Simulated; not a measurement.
Method: HSE06, no spin polarisation; PAW, plane waves to 420 eV, 3×3×3 Γ-centred mesh, fermi-dirac occupations (width 0.1 eV), atoms fixed.

Computed maps in the lattice plane spanned by b (left to right, 4.15 Å, 13 points from zero) and c (bottom to top, 4.15 Å, 13 points from zero), 90° apart, at height 0.000 along a. The fields are smooth PAW ones with compensation charges, not the true ones near nuclei.

Valence density. Digits on a logarithmic scale: 0 up to 0.03 e/Å³, each further digit a factor of 1.6, 9 from 1.3 e/Å³ up:
```
9996799997699
9975579975579
6653345543356
7753222222357
9974200002479
9995200002599
9995200002599
9974200002479
7753222222357
6653345543356
9975579975579
9996799997699
9996799997699
```

Task: The cell is KVF₃. Which atoms lie within 0.2 Å of this plane, and where (fractions of b and c)?

Result: V at (0.00, 0.00), F at (0.50, 0.00), F at (0.00, 0.50). The whole cell:
```yaml
crystal:
  lattice:
    - [4.14749, 0.00000, 0.00000]
    - [0.00000, 4.14749, 0.00000]
    - [0.00000, 0.00000, 4.14749]
  atoms:
    - { symbol: V, position: [0.00000, 0.00000, 0.00000] }
    - { symbol: K, position: [0.50000, 0.50000, 0.50000] }
    - { symbol: F, position: [0.50000, 0.00000, 0.00000] }
    - { symbol: F, position: [0.00000, 0.50000, 0.00000] }
    - { symbol: F, position: [0.00000, 0.00000, 0.50000] }
```

Origin: a known structure type with other elements, at an estimated volume, so it need not be a known compound. Caveats: no spin polarisation, so a magnetic state may lie lower; hybrid functional on a coarse k mesh.

Cost: the run behind this (5 atoms in its input) took 34 s of wall time on 2 threads of Intel Xeon Platinum 8259CL (Skylake/Cascade Lake), with a peak memory of 0.7 GiB. The command was `dft run input.yaml --threads 2 --pin off --max-ram 5120MiB --backend cpu --events-out ev --progress --plain --runs-dir out`. The host was shared, and the program was a development build.
